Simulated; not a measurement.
A trial cell of MgSe, before relaxation:

```cif
data_structure
_symmetry_space_group_name_H-M 'P 1'
_symmetry_Int_Tables_number 1
_cell_length_a 4.1800
_cell_length_b 4.1800
_cell_length_c 6.7500
_cell_angle_alpha 90.000
_cell_angle_beta 90.000
_cell_angle_gamma 120.000
_cell_volume 102.14
loop_
_atom_site_label
_atom_site_type_symbol
_atom_site_fract_x
_atom_site_fract_y
_atom_site_fract_z
_atom_site_occupancy
Mg1 Mg 0.66667 0.33333 0.50000 1
Mg2 Mg 0.33333 0.66667 0.00000 1
Se1 Se 0.66667 0.33333 0.87500 1
Se2 Se 0.33333 0.66667 0.37500 1
```

These are results of DFT PBE, scalar-relativistic, plane waves, PAW, not measurements. Cutoff 420 eV, Gaussian smearing, Γ-centred meshes. Cell and atoms relax first on a coarse mesh, the cell is then made exact in the group found at 0.06 to 0.08 Å, and last on a converged mesh; the steps can't lower the symmetry of their start. No spin polarisation.

A guess keeps its type if space group and coordination stay and the shape of the cell changes little (axis ratios within about 15 %, angles within 6°); the volume may change.

Problem. Will the relaxed cell still be of the starting type?

Solution. It keeps its type. The symmetry stays P6_3mc (No. 186). The end has the wurtzite type. The volume per atom grows by 5.5 %, from 25.5 to 26.9 Å³. The shortest distance goes from 2.53 Å (Mg–Se) to 2.59 Å (Mg–Se). The ratio c/a of the conventional cell changes by a factor of 1.00. Counting neighbours within 15 % of an atom's shortest distance, the start has Mg 4, Se 4 and the end Mg 4, Se 4.

The last run used a 6×6×4 mesh (in the run's order of axes) for its 4-atom cell and Gaussian smearing of 0.02 eV. A later test with randomly moved atoms came back to the same energy, though modes that don't fit the test's cell weren't probed.

Run times: of two of the runs behind this (PBE cell relaxation; inputs of 4 atoms), the shorter needed 3 s of wall time and the longer 8.5 s, on one thread of AMD EPYC 9R45 (Zen 5). Launch command: `dft run input.yaml --threads 1 --pin off --max-ram 2560MiB --backend cpu --events-out ev --progress --plain --runs-dir out`. The hosts were shared, and the program was a development build.
